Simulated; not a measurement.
**Forms of Zn3CdSe4: one energy to predict**

Method: DFT PBE, scalar-relativistic, plane waves, PAW. All cells share a 420 eV cutoff and Γ-centred k meshes spaced at most about 0.3 Å⁻¹ (2π included). No spin polarisation.

These are static total energies at zero pressure. Rows are sorted by volume; energies count from the lowest form computed. Coordination counts Se atoms around Cd and Zn (those within 1.25 times the shortest such distance or 1.15 times the sum of covalent radii). The table shows 5 of 6 forms computed.

| row | form | source | atoms | coordination | V (Å³/atom) | gap on mesh (eV) | ΔE (meV/atom) |
| --- | --- | --- | --- | --- | --- | --- | --- |
| 1 | I-42m | invented | 8 | Zn 4, Cd 4 | 25.0 | 0.93 | 0 |
| 2 | Pmn2_1 | invented | 16 | Zn 4, Cd 4 | 25.0 | 0.96 | 1 |
| 3 | P-43m | Materials Project | 8 | Zn 4, Cd 4 | 25.0 | 0.92 | 5 |
| 4 | R3m | invented | 8 | Zn 4, Cd 4 | 25.0 | 0.75 | 10 |
| 5 | P3m1 | invented | 8 | Zn 4, Cd 4 | 25.0 | 0.78 | ? |

The cell of row 5:

```cif
data_structure
_symmetry_space_group_name_H-M 'P 1'
_symmetry_Int_Tables_number 1
_cell_length_a 4.1205
_cell_length_b 4.1205
_cell_length_c 13.6240
_cell_angle_alpha 90.000
_cell_angle_beta 90.000
_cell_angle_gamma 120.000
_cell_volume 200.33
loop_
_atom_site_label
_atom_site_type_symbol
_atom_site_fract_x
_atom_site_fract_y
_atom_site_fract_z
_atom_site_occupancy
Zn1 Zn 0.00000 0.00000 0.75036 1
Zn2 Zn 0.66667 0.33333 0.50878 1
Zn3 Zn 0.66667 0.33333 0.99132 1
Cd1 Cd 0.00000 0.00000 0.25392 1
Se1 Se 0.00000 0.00000 0.44978 1
Se2 Se 0.00000 0.00000 0.93297 1
Se3 Se 0.66667 0.33333 0.17323 1
Se4 Se 0.66667 0.33333 0.69137 1
```

Question: How far above the lowest form does the open row lie?

Answer: 15 meV/atom, which puts it level, within the accuracy, with row 4, the highest in the table. Counting Se atoms around Cd and Zn, row 5 and the lowest form (row 1) both have Zn 4, Cd 4.

The lowest form is an invented cell; the lowest one relaxed from a database has Zn and Cd ordered on zinc blende sites, space group P-43m (No. 215) and lies 5 meV/atom higher.

Kohn–Sham gaps at this level usually fall short of measured ones. Cells relaxed within their symmetry can be saddle points. Some types were kept out of the candidates beforehand, so the set may lack a known form.
